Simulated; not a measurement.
Level of theory: DFT PBE, scalar-relativistic, plane waves, PAW. All cells share a 420 eV cutoff and Γ-centred k meshes spaced at most about 0.3 Å⁻¹ (about 0.25 or finer for metals, 2π included). Spin is collinear in cells that carry moments; the others ran without spin or lost their moments.

Temperature and zero-point effects are left out.

Compare these two cells of Zn₂Si₂N, each relaxed at this level.

A. (no moments)

```yaml
crystal:
  lattice:
    - [4.46967, 0.00000, 0.00000]
    - [0.00000, 4.46967, 0.00000]
    - [0.00000, 0.00000, 4.73740]
  atoms:
    - { symbol: Zn, position: [0.00000, 0.00000, 0.50000] }
    - { symbol: Zn, position: [0.00000, 0.00000, 0.00000] }
    - { symbol: Si, position: [0.50000, 0.00000, 0.50000] }
    - { symbol: Si, position: [0.00000, 0.50000, 0.50000] }
    - { symbol: N, position: [0.50000, 0.50000, 0.50000] }
```

B. (parallel moments up to 0.7 μB)

```yaml
crystal:
  lattice:
    - [3.54019, 0.00000, 0.00000]
    - [0.00000, 3.54019, 0.00000]
    - [0.00000, 0.00000, 7.44756]
  atoms:
    - { symbol: Zn, position: [0.00000, 0.00000, 0.24194] }
    - { symbol: Zn, position: [0.00000, 0.00000, 0.75806] }
    - { symbol: Si, position: [0.00000, 0.50000, 0.50000] }
    - { symbol: Si, position: [0.50000, 0.00000, 0.50000] }
    - { symbol: N, position: [0.00000, 0.00000, 0.00000] }
```

Question: Which form is favoured at zero pressure, and by what margin per atom?

Answer: B is lower, by 250 meV/atom. A has space group P4/mmm (No. 123), 18.9 Å³/atom and no gap on its mesh; B has space group P4/mmm (No. 123), 18.7 Å³/atom and no gap. Counting Si or Zn atoms around N (for each partner element, those within 1.25 times its shortest distance or 1.15 times the sum of covalent radii, where it is the nearest in units of that sum or under 1.3; the shortest distance is added where it is long for a bond), A has N 4 from 2.2 Å and B has N 2. B holds Si–Si nets (shortest 2.50 Å); in A the shortest Si–Si distance is 3.16 Å. Their magnetic states differ too, which can make part of the margin. Even the lower one lies +0.76 eV/atom against the reference forms of the elements (uncorrected), so neither is stable at this level. In A, Zn on its first site has 4 Si at 2.23 Å and 2 Zn at 2.37 Å; Si is surrounded by 2 N at 2.23 Å and 2 Zn at 2.23 Å; around N lie 4 Si at 2.23 Å; 1 more site not described. In B, Zn has 1 N at 1.80 Å and 4 Si at 2.61 Å; around Si lie 4 Si at 2.50 Å and 4 Zn at 2.61 Å; N has 2 Zn at 1.80 Å. Both come from invented guesses. The lowest form computed isn't among them: it has space group P-6m2 (No. 187), 15.0 Å³/atom and lies 0.56 eV/atom below the best shown.

The magnetic state reached may not be the lowest. Cells relaxed within their symmetry can be saddle points. Some types were kept out of the candidates beforehand, so the set may lack a known form.
